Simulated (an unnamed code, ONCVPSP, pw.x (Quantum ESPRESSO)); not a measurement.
**Equation-of-state test of one ONCV potential (W)**

| Item | Value |
| --- | --- |
| Element | W |
| Generator | ONCVPSP 4.0.1.1 (patched build) |
| Type | optimised norm-conserving Vanderbilt (ONCV) |
| Functional | PBE |
| Relativity | scalar-relativistic |
| Frozen core | [Xe] 4f14 |
| Valence charge | 6 |
| Reference configuration | 5d4 6s1 (charge +1) |
| Partial waves | 6s: rc 2.40 bohr, ncon 4, nbas 8, qcut 2.1 1/bohr, 2 projectors, debl 3.9 Ha; p scattering state at 0.09 Ha: rc 2.60 bohr, ncon 3, nbas 7, qcut 3.2 1/bohr, 1 projector; 5d: rc 2.15 bohr, ncon 5, nbas 10, qcut 8.2 1/bohr, 2 projectors, debl 2.8 Ha |
| Local potential | polynomial inside 2.10 bohr (lpopt 5, dvloc0 4 Ha) |
| Core correction | none |

In the p channel the program set the typed energies aside and used 0.050 Ha.

Atomic tests: cutoffs needed: 15 Ha and 25 Ha (the cutoffs (Ha) at which the residual kinetic energy of the hardest occupied pseudo-wave falls to 1 and 0.1 mHa per electron); ghost test: no bound ghost flagged; GHOST(+) flagged for s at 115.1 eV; largest excitation error: +110 meV (all-electron minus pseudo) for 5d3 6s0, out of 4 test configurations.

Crystal test: fcc W in pw.x 7.5, no spin, 14³ k-points, Fermi–Dirac smearing 0.01 Ry, cutoffs 60/240 Ry. The reference is all-electron LAPW (unnamed code) with the same functional, mesh and smearing; V0 and B0 come from Birch–Murnaghan fits to the pressures at five volumes. Errors are pseudo minus all-electron; Δ is the rms difference of the E(V) curves that follow from these fits, minima aligned, over ±6 % about the mean V0. Mesh and smearing are coarse, so the numbers serve the comparison and aren't converged zero-temperature values; the lattice is a test structure that the element need not adopt.

All-electron: a0 = 4.039 Å (V0 = 16.47 Å³/atom), B0 = 280.9 GPa.

Question: How far does the potential miss the all-electron equation of state?

Answer: mean pressure error (GPa): -9.55; a0 (Å): 3.993; a0 error (%): -1.13; B0 error (%): +6.1; Δ (meV/atom): 34.9. This is a poor potential for the solid.

```csv
V (Å³/atom),P all-electron (GPa),P pseudo (GPa)
15.654,15.90,5.21
16.066,7.42,-2.65
16.478,-0.06,-9.56
16.890,-6.66,-15.64
17.302,-12.47,-20.98
```

Question: At the middle volume, how do free energy and pressure move when the wave cutoff is lowered (ecutrho kept at four times it)?

Answer:

| cutoff (Ry) | shift of F (meV/atom) | shift of P (GPa) |
| --- | --- | --- |
| 27 | +178.1 | -9.16 |
| 36 | +18.0 | -0.70 |
| 48 | +3.7 | -0.15 |

The run at the middle volume (104 k-points, 9 iterations) took about 24 s on one core of a shared host (Neoverse-N1, 64 threads, 124 GiB, load 59).
